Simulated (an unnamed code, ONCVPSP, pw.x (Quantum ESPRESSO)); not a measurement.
## What a changed setting does to a pw.x run (sc Au)

Potential: optimised norm-conserving Vanderbilt (ONCV), ONCVPSP 4.0.1.1 (patched build), LDA (Perdew-Wang 92); core [Kr] 4d10 4f14, reference 5s2 5p6 5d10 6s1; waves: 5s+6s: rc 1.50 bohr, ncon 4, nbas 7, qcut 8.9 1/bohr, 3 projectors, debl 0.8 Ha; 5p: rc 1.65 bohr, ncon 4, nbas 7, qcut 7.9 1/bohr, 2 projectors, debl 2.8 Ha; 5d: rc 2.05 bohr, ncon 3, nbas 7, qcut 9 1/bohr, 3 projectors, debl 2.3 Ha; local part: polynomial inside 1.45 bohr (lpopt 5, dvloc0 0 Ha); core correction: none.

The reference run (k-mesh 12³, cutoffs 80/320 Ry, Fermi–Dirac 0.01 Ry, mixing_beta 0.4, conv_thr 1e-9, no spin) gives -0.74 GPa at 18.981 Å³/atom, where all-electron LAPW gives -0.06 GPa. This run, with its own iteration cap, changes occupations to fixed, a wrong or extreme entry chosen on purpose.

```
&control
  calculation='scf', prefix='x', pseudo_dir='./', outdir='./tmp', tstress=.true., disk_io='none'
/
&system
  ibrav=0, nat=1, ntyp=1, ecutwfc=80, ecutrho=320, nbnd=18,
  occupations='fixed'
/
&electrons
  conv_thr=1e-09, mixing_beta=0.4, electron_maxstep=70
/
ATOMIC_SPECIES
Au 1.0 Au.UPF
CELL_PARAMETERS angstrom
  2.66751188 0.00000000 0.00000000
  0.00000000 2.66751188 0.00000000
  0.00000000 0.00000000 2.66751188
ATOMIC_POSITIONS crystal
Au 0.0000 0.0000 0.0000
K_POINTS automatic
12 12 12 0 0 0
```

```bash
pw.x < Au.scf.in > Au.scf.out
```

Question: How does the run end?

Answer: It stops with "electrons: charge is wrong: smearing is needed".

```
Message from routine setup:
     the system is metallic, specify occupations
     Message from routine setup:
     using ibrav=0 with symmetry is DISCOURAGED, use correct ibrav instead
     lattice parameter (alat)  =       5.0409  a.u.
     unit-cell volume          =     128.0901 (a.u.)^3
     number of electrons       =        19.00
     number of Kohn-Sham states=           18
     kinetic-energy cutoff     =      80.0000  Ry
     charge density cutoff     =     320.0000  Ry
     scf convergence threshold =      1.0E-09
     Exchange-correlation= SLA  PW   NOGX NOGC
     number of k points=    84
     iteration #  1     ecut=    80.00 Ry     beta= 0.40
     Error in routine electrons (1):
     charge is wrong: smearing is needed
```

The run took about 8.4 s on one core of a shared host (Neoverse-N1, 64 threads, 124 GiB, load 44).

Quantum ESPRESSO was version 7.5.
